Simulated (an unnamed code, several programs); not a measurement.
Rocksalt AgI, relaxed with PBE in the unnamed code (plane waves, PAW): it is cubic, Fm-3m (No. 225); a = 6.160 Å in the conventional setting, 29.22 Å³ an atom. Ag is surrounded by 6 I at 3.08 Å; I is surrounded by 6 Ag at 3.08 Å. The cell was then scaled with its shape and fractional coordinates held. The calculation is spin-unpolarised, and the structure need not be a phase that has been made.

```tsv
V (Å³/atom)	E (meV/atom)
27.471	12.90
29.224	0.00
30.101	2.71
30.978	10.09
```

(1) Pass a cubic E = c₀ + c₁u + c₂u² + c₃u³, with u = V − 29.444 Å³, through these points.

(2) Where is the minimum, and what bulk modulus follows?

(3) Predict the energy and the pressure at the withheld volume, 28.348 Å³.

## Answers

(1) c₀ = 0.18, c₁ = +1.623, c₂ = 3.563, c₃ = -0.2672 (meV and Å³).

(2) dE/du = 0 at u = -0.222, so V₀ = 29.22 Å³. B = V₀ d²E/dV² = 29.22 × (2c₂ + 6c₃u) = 29.22 × 7.481 = 219 meV/Å³, and 1 meV/Å³ is 0.16022 GPa: 35 GPa. A third-order Birch-Murnaghan fit to all five points gives 29.22 Å³ and 35 GPa.

(3) With u = -1.096: E ≈ 3.03 meV and P = −dE/dV ≈ +1.15 GPa. The run gives 3.00 meV and, from its stress, +1.14 GPa.

Time and hardware: 5 of the runs behind this (PBE single point; inputs of 2 atoms) needed 0.63 to 0.82 s of wall time each (median 0.68 s), on 2 threads of Arm Neoverse V2. The hosts were shared with other jobs. The unnamed code was a development build.
